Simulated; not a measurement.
input.yaml

```yaml
crystal:
  lattice:
    - [2.2295160349, 0.0, 0.0]
    - [-1.1147580175, 1.9308175243, 0.0]
    - [0.0, 0.0, 3.5083258361]
  atoms:
    - { symbol: Be, position: [0.3333333333, 0.6666666667, 0.25] }
    - { symbol: Be, position: [0.6666666667, 0.3333333333, 0.75] }
hamiltonian:
  xc: lda
  pseudopotentials:
    kind: paw
    paw:
      Be: "pseudopotentials/Be.paw"
basis:
  ecutwfc: 420
  fft_grid_basis: typed
kpoints:
  mp_grid: { grid: [16, 16, 9], shift: [0, 0, 0] }
magnetization:
  spin_polarized: false
scf:
  occupations: { method: methfessel_paxton, width: 0.2 }
  lower_state_search: "off"
output:
  stress: true
```

and its output:

```
Warning: the record states the generating functional pbe (its physics header spells it `PBE`), which answers neither for hamiltonian.xc's functional nor for the lda family's — results may be inconsistent (PPs are generated against a specific XC)
Engine: dft, aarch64-unknown-linux-gnu
Pseudopotentials: kind: paw
Pseudopotential: Be, paw, valence charge 2, recommended cutoff 420 eV (normal) 
Functional definition: SPW92
  exchange = slater_x
  correlation = pw_c
Crystal: 2 atoms, lattice volume = 15.103 Å³
Basis set: ecut = 420 eV, 299 PW (Γ)
Bands: 6, of which v1, the nominal top of the filled ones, is band 2 counted from 1 (1 counted from 0)
Symmetry: 24 space group operations
Space group: P63/mmc (ITA 194), of the structure as read, at distance tolerance 2.5e-5 Å
k-points: 150 of 2304
Non-local potential: Be, projectors of the file, l = 0: 2, l = 1: 2, l = 2: 1
PAW form: soft (Blöchl's): semilocal exchange-correlation on the pseudo side does not see the compensation charge
PAW frozen core: Be, regenerated for the run's functional, and the local potential with it (the file was generated under x = pbe(κ = 0.804, μ = 0.2195149727645171), c = pbe(β = 0.06672455060314922))
PAW one-centre angular grid: Be, 110 points (default); XC on 64 Gauss nodes
Initial density: superposition of atomic densities (neutral atoms: chi_scale 0, normalization atom), corrected by the library's trained network
Initial wavefunctions: pseudopotential atomic-orbital guess
Functional: x = slater, c = lda
SCF iter   1: F=—  HF=-176.473921 eV  |F-HF|=—  |Δ(HF+E_count)|=         —  Δρ=2.42e-3  dr2=4.98e-4  ethr=1.77e-3  ⟨swp⟩=5.4  Hψ=7638  notcnv=0
SCF iter   2: F=—  HF=-176.473719 eV  |F-HF|=—  |Δ(HF+E_count)|=   2.02e-4  S|Δr|=    0.00e0  Δρ=1.20e-3  dr2=1.22e-4  ethr=1.25e-5  ⟨swp⟩=1.3  Hψ=2144  notcnv=0
SCF iter   3: F=—  HF=-176.473645 eV  |F-HF|=—  |Δ(HF+E_count)|=   7.41e-5  S|Δr|=    0.00e0  Δρ=1.77e-5  dr2=2.85e-8  ethr=2.50e-9  ⟨swp⟩=3.4  Hψ=2918  notcnv=0
SCF iter   4: F=-176.473645 eV  HF=-176.473645 eV  |F-HF|=1.42e-10  |Δ(HF+E_count)|=   8.20e-9  S|Δr|=    0.00e0  Δρ=1.66e-6  dr2=1.34e-10  ethr=7.12e-10  ⟨swp⟩=2.0  Hψ=2548  notcnv=0
SCF 1 converged in 4 iterations: F = -176.473645 eV  dr2 = 1.34e-10
SCF converged after 4 iterations
Stability not checked: this state was not tested for a lower state beside it, because cold or Methfessel-Paxton smearing, or corrected tetrahedra, fill the levels in a way that the test cannot read (fill_not_monotonic; see scf.lower_state_search)
Free energy (F): -176.473645 eV
Harris-Foulkes:  -176.473645 eV  (|F-HF|=1.42e-10)
Internal energy: -176.473404 eV  (E = F + TS)
E sigma→0 (E₀):  -176.473585 eV
Entropy (-TS):   -0.000242 eV (-0.121 meV/atom)
Fermi energy:    8.296176 eV
Step filling:    the computed levels leave a gap of 0.0270 eV = 0.1 smearing widths at the electron count; against every level under it full and every level over it empty, smearing changes F+E_penalty+E_count by -0.396 meV and its σ→0 estimate by -0.336 meV
--- Per-component energies (eV) ---
  E_band       = 12.866221
  E_kinetic    = 43.679994
  E_local      = 5.213860  (includes V_loc(G=0)·N_el)
  E_nonlocal   = 9.523627
  E_hartree    = 0.081283
  E_xc         = -39.881956
  E_vxc        = -42.475081  (∫ρ·V_xc dr)
  E_paw        = -110.374785  (= ΣΔE_a)
  E_vpaw       = -3.238749  (= ΣTr[D̂ρ^β])
  E_aug_tail   = -0.000001  (compensation charges beyond the density's cutoff)
  E_ewald      = -84.776000
  E_core_change = 0.060574  (= ΣΔE_core)
  E_smearing   = -0.000242  (= −TS)
  E_closure    = -0.000000  (closes the sum)
  Σ components = -176.473645   (vs F -176.473645, Δ=0.00e0)
--- Stress (GPa, compression-positive) ---
        0.018855      -0.000000       0.000000
       -0.000000       0.018855       0.000000
        0.000000       0.000000      -0.110199
  P = ⅓ Tr σ = -0.0242 GPa (-0.242 kbar)
```

Launched by

```sh
dft run input.yaml --threads 2 --pin off --max-ram 5120MiB --backend cpu --events-out ev --progress --plain --runs-dir out
```

On 2 threads of Arm Neoverse V1 (shared host) this took about 0.65 s of wall time and 1.2 s of CPU time, with 0.26 GiB at the peak.
